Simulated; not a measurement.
# CoSi (CsCl type): a single-point run

Wanted: a converged single-point run for CoSi (CsCl type), and a check of what comes out. The structure is shown as the input types it.

Program: an electronic-structure code. Level of theory: DFT, r2SCAN, all-electron PAW with datasets made for the crystal, scalar-relativistic. These are calculated values, not measurements.

### 1 The starting structure

It takes space group Pm-3m (No. 221, cubic). Conventional cell: a = 2.085 Å, b = 2.085 Å, c = 2.085 Å, α = 90.00°, β = 90.00°, γ = 90.00°. Around Co (site symmetry m-3m) lie 8 Si at 1.81 Å. Si (site symmetry m-3m) is surrounded by 8 Co at 1.81 Å.

Coordinates:

```cif
data_structure
_symmetry_space_group_name_H-M 'Pm-3m'
_symmetry_Int_Tables_number 221
_cell_length_a 2.0851
_cell_length_b 2.0851
_cell_length_c 2.0851
_cell_angle_alpha 90.000
_cell_angle_beta 90.000
_cell_angle_gamma 90.000
_cell_volume 9.07
loop_
_atom_site_label
_atom_site_type_symbol
_atom_site_symmetry_multiplicity
_atom_site_Wyckoff_symbol
_atom_site_fract_x
_atom_site_fract_y
_atom_site_fract_z
_atom_site_occupancy
Co1 Co 1 a 0.00000 0.00000 0.00000 1
Si1 Si 1 b 0.50000 0.50000 0.50000 1
```

### 2 The calculation

The input, input.yaml:

```yaml
crystal:
  lattice:
    - [2.0851034336, 0.0, 0.0]
    - [0.0, 2.0851034336, 0.0]
    - [0.0, 0.0, 2.0851034336]
  atoms:
    - { symbol: Co, position: [0.0, 0.0, 0.0], spin: 1.7 }
    - { symbol: Si, position: [0.5, 0.5, 0.5] }
magnetization:
  spin_polarized: true
kpoints:
  mp_grid: { grid: [14, 14, 14] }
scf:
  occupations: { method: fermi_dirac, width: 0.05 }
  convergence: { dr2_threshold: 1.0e-14 }
  max_iter: 80
hamiltonian:
  xc: r2scan
  pseudopotentials: { kind: all_electron, datasets: crystal }
output:
  forces: true
  stress: true
  eigenvalues: true
```

Started as:

```bash
$ dft run input.yaml --threads 1 --pin off --max-ram 3072MiB --backend cpu --events-out ev --progress --plain --runs-dir out
```

**Question.** How will this run end, and is anything wrong with its input?

The program finished normally, with warnings (crystal datasets made, seeded moment not kept, stability check not made). It gives a pressure of 1233 GPa, which is large; a structure far from rest gives such values too, whatever the setting.

In the input, scf.convergence.dr2_threshold is 1.0e-14. What could go wrong: threshold needlessly tight. Once met, so tight a threshold does no harm; it costs cycles.

The test: delete scf.convergence.dr2_threshold (the default then holds).

Of two timed runs behind this (inputs of 2 atoms), the shorter took 79 s of wall time and the longer 1.8 min, on one thread of Arm Neoverse V1. The hosts were shared with other jobs. The program was a development build.
